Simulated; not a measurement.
All numbers below come from an electronic-structure code, DFT PBE, scalar-relativistic, plane waves, PAW. Settings: cutoff 420 eV, Γ-centred meshes spaced at most about 0.3 Å⁻¹, and about 0.25 Å⁻¹ or finer for metals (2π included), Gaussian smearing. No spin polarisation in the final relaxations.

Each of these unrelaxed guesses is relaxed in cell and atoms within its symmetry. A guess keeps its type if space group and coordination stay and the shape of the cell changes little (axis ratios within about 15 %, angles within 6°); the volume may change.

1. ZnS3

```cif
data_structure
_symmetry_space_group_name_H-M 'P6_3/mcm'
_symmetry_Int_Tables_number 193
_cell_length_a 5.9416
_cell_length_b 5.9416
_cell_length_c 5.5152
_cell_angle_alpha 90.000
_cell_angle_beta 90.000
_cell_angle_gamma 120.000
_cell_volume 168.62
loop_
_atom_site_label
_atom_site_type_symbol
_atom_site_symmetry_multiplicity
_atom_site_Wyckoff_symbol
_atom_site_fract_x
_atom_site_fract_y
_atom_site_fract_z
_atom_site_occupancy
Zn1 Zn 2 b 0.00000 0.00000 0.00000 1
S1 S 6 g 0.31500 0.00000 0.25000 1
```

2. Si2C3

```cif
data_structure
_symmetry_space_group_name_H-M 'P-6m2'
_symmetry_Int_Tables_number 187
_cell_length_a 2.6740
_cell_length_b 2.6740
_cell_length_c 22.2325
_cell_angle_alpha 90.000
_cell_angle_beta 90.000
_cell_angle_gamma 120.000
_cell_volume 137.67
loop_
_atom_site_label
_atom_site_type_symbol
_atom_site_symmetry_multiplicity
_atom_site_Wyckoff_symbol
_atom_site_fract_x
_atom_site_fract_y
_atom_site_fract_z
_atom_site_occupancy
Si1 Si 2 i 0.66667 0.33333 0.80000 1
Si2 Si 1 e 0.66667 0.33333 0.00000 1
Si3 Si 1 d 0.33333 0.66667 0.50000 1
C1 C 2 i 0.66667 0.33333 0.40000 1
C2 C 2 h 0.33333 0.66667 0.70000 1
C3 C 2 h 0.33333 0.66667 0.90000 1
```

3. Y3ScO6

```cif
data_structure
_symmetry_space_group_name_H-M 'R3:H'
_symmetry_Int_Tables_number 146
_cell_length_a 5.7213
_cell_length_b 5.7213
_cell_length_c 15.2481
_cell_angle_alpha 90.000
_cell_angle_beta 90.000
_cell_angle_gamma 120.000
_cell_volume 432.25
loop_
_atom_site_label
_atom_site_type_symbol
_atom_site_symmetry_multiplicity
_atom_site_Wyckoff_symbol
_atom_site_fract_x
_atom_site_fract_y
_atom_site_fract_z
_atom_site_occupancy
Y1 Y 3 a 0.66667 0.33333 0.18917 1
Y2 Y 3 a 0.33333 0.66667 0.31083 1
Y3 Y 3 a 0.00000 0.00000 0.14416 1
Sc1 Sc 3 a 0.33333 0.66667 0.02251 1
O1 O 9 b 0.36755 0.33333 0.08333 1
O2 O 9 b 0.00000 0.29911 0.25000 1
```

Question: Which guesses survive the relaxation?

Answer: Guess 3 keeps its type.

```
guess  kept  start group  end group  V start (Å³/atom)  V end  b/a and c/a, end over start  nearest neighbours start  nearest neighbours end
    1    no     P6_3/mcm   P6_3/mcm               21.1   17.3                   1.00, 1.57                 S 2, Zn 6               S 6, Zn 6
    2    no        P-6m2      P-6m2               13.8    9.2                   1.00, 0.61               C 12, Si 12           C 3, Si 2/4/8
    3   yes           R3         R3               14.4   14.0                   1.00, 0.98            O 4, Sc 6, Y 6          O 4, Sc 6, Y 6
```

Neighbours count within 15 % of an atom's shortest distance; end groups are read at 0.02 Å (0.05 Å in metals).

Cells relaxed within their symmetry can be saddle points.

In counts of neighbours, a slash parts the counts of unlike sites.

Run times: 3 of the runs behind this (PBE cell relaxation; inputs of 8 to 10 atoms) needed 44 s to 3.2 min of wall time each, on 1 to 4 threads of Intel Xeon at 2.7 GHz. Launch command of the longest: `dft run input.yaml --threads 1 --pin off --max-ram 2560MiB --backend cpu --events-out ev --progress --plain --runs-dir out`. The hosts were shared, and the program was a development build.
